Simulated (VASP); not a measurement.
# KBr, molecular dynamics at constant energy: which settings are enough?

KBr, Fm-3m (no. 225), 8 atoms in the cell. LDA, molecular dynamics; PAW potentials Br, K_pv (LDA set). VASP 6.6.1.

Wanted: spread of the conserved energy within 0.5 meV/atom; rise of the mean potential energy above the start within 2 meV/atom; mean pressure within 0.5 GPa.

Ensemble: NVE; Starting temperature (K): 1400.

POSCAR:
```
KBr
1.0
    6.6000000000      0.0000000000      0.0000000000
    0.0000000000      6.6000000000      0.0000000000
    0.0000000000      0.0000000000      6.6000000000
Br K
4 4
Direct
    0.5000000000      0.0000000000      0.0000000000
    0.5000000000      0.5000000000      0.5000000000
    0.0000000000      0.0000000000      0.5000000000
    0.0000000000      0.5000000000      0.0000000000
    0.0000000000      0.0000000000      0.0000000000
    0.0000000000      0.5000000000      0.5000000000
    0.5000000000      0.0000000000      0.5000000000
    0.5000000000      0.5000000000      0.0000000000
```

The series start from Time step (fs): 1.5; Cutoff (eV): 220; k mesh: 2 × 2 × 2, shifted; Electronic algorithm: Normal. Each series keeps the choices made before it, and each single choice may use up half of a tolerance.

## Time step (fs)

| Time step (fs) | Spread of the conserved energy (meV/atom) | Rise of the mean potential energy above the start (meV/atom) | Mean pressure (GPa) | Time (s) |
|---|---|---|---|---|
| 4.5 | 0.18 | 33.0 | -0.96 | 7.1 |
| 3 | 0.12 | 35.5 | -0.94 | 10 |
| 2.25 | 0.07 | 36.7 | -0.93 | 13 |
| 1.5 | 0.04 | 36.6 | -0.94 | 21 |
| 0.75 (reference) | 0.03 | 37.1 | -0.93 | 35 |

Chosen: 2.25, the loosest value from which every tighter one stays within half of the tolerance.

## Cutoff (eV)

| Cutoff (eV) | Spread of the conserved energy (meV/atom) | Rise of the mean potential energy above the start (meV/atom) | Mean pressure (GPa) | Time (s) |
|---|---|---|---|---|
| 170 | 0.08 | 36.5 | -3.25 | 14 |
| 200 | 0.07 | 36.9 | -1.52 | 13 |
| 220 | 0.07 | 36.7 | -0.93 | 13 |
| 250 | 0.09 | 36.9 | -0.63 | 19 |
| 280 | 0.12 | 36.7 | -0.54 | 19 |
| 320 (reference) | 0.07 | 36.9 | -0.54 | 22 |

Chosen: 250.

## k mesh

| k mesh | Spread of the conserved energy (meV/atom) | Rise of the mean potential energy above the start (meV/atom) | Mean pressure (GPa) | Time (s) |
|---|---|---|---|---|
| 1 × 1 × 1 | 0.04 | 0.1 | 4.01 | 9.0 |
| 2 × 2 × 2, shifted | 0.09 | 36.9 | -0.63 | 19 |
| 3 × 3 × 3, Γ-centred | 0.09 | 36.3 | -0.56 | 41 |
| 4 × 4 × 4, shifted (reference) | 0.09 | 36.3 | -0.56 | 71 |

Chosen: 2 × 2 × 2, shifted.

## Electronic algorithm

| Electronic algorithm | Spread of the conserved energy (meV/atom) | Rise of the mean potential energy above the start (meV/atom) | Mean pressure (GPa) | Time (s) |
|---|---|---|---|---|
| Normal | 0.09 | 36.9 | -0.63 | 19 |
| Fast | 0.22 | 36.9 | -0.63 | 19 |
| VeryFast | 0.14 | 36.9 | -0.63 | 19 |
| All | 0.09 | 36.9 | -0.63 | 26 |

Chosen: Normal; no other choice that stays within half of the tolerance saves 30 % of the time.

## All choices together

| Input | Spread of the conserved energy (meV/atom) | Rise of the mean potential energy above the start (meV/atom) | Mean pressure (GPa) | Time (s) |
|---|---|---|---|---|
| default tags, one k point, 3 fs step (naive) | 0.11 | 5.8 | 3.66 | 5.1 |
| chosen settings | 0.09 | 36.9 | -0.63 | 19 |
| reference settings throughout | 0.03 | 36.7 | -0.48 | 258 |

The tolerance is met.

## The input

INCAR:
```
SYSTEM = KBr
GGA = CA ; PREC = Normal
ENCUT = 250 ; EDIFF = 1E-5
NELMIN = 4 ; NELM = 60
ALGO = Normal ; LREAL = Auto
LASPH = .True. ; ISMEAR = 0
SIGMA = 0.05 ; ISYM = 0
LWAVE = .False. ; LCHARG = .False.
IBRION = 0 ; NSW = 27
POTIM = 2.25 ; TEBEG = 1400
MDALGO = 1 ; ANDERSEN_PROB = 0.0
ISIF = 2 ; RANDOM_SEED = 133114 0 0
KPAR = 4
```

KPOINTS:
```
Automatic mesh
0
Monkhorst-Pack
  2 2 2
  0 0 0
```

Commands:
```
cat potpaw_LDA.64/Br/POTCAR potpaw_LDA.64/K_pv/POTCAR > POTCAR
mpirun -np 4 vasp_std > vasp.out
```

Limits: 61 fs of 8 atoms are too short for converged averages; so short a run can't show a slow drift of the energy.

The chosen input took VASP 6.6.1 19 s on 4 cores (Intel Xeon 6975P-C (Granite Rapids)), a shared host.

## An input that fails: electronic threshold far too loose

It runs to its end, but against the unchanged starting input it is off by 0.83 meV/atom in the spread of the conserved energy, 0.6 meV/atom in the rise of the mean potential energy above the start, 0.02 GPa in the mean pressure.

Changes against the starting input:
```
- EDIFF = 1e-05
- NELMIN = 4
+ EDIFF = 0.1
```
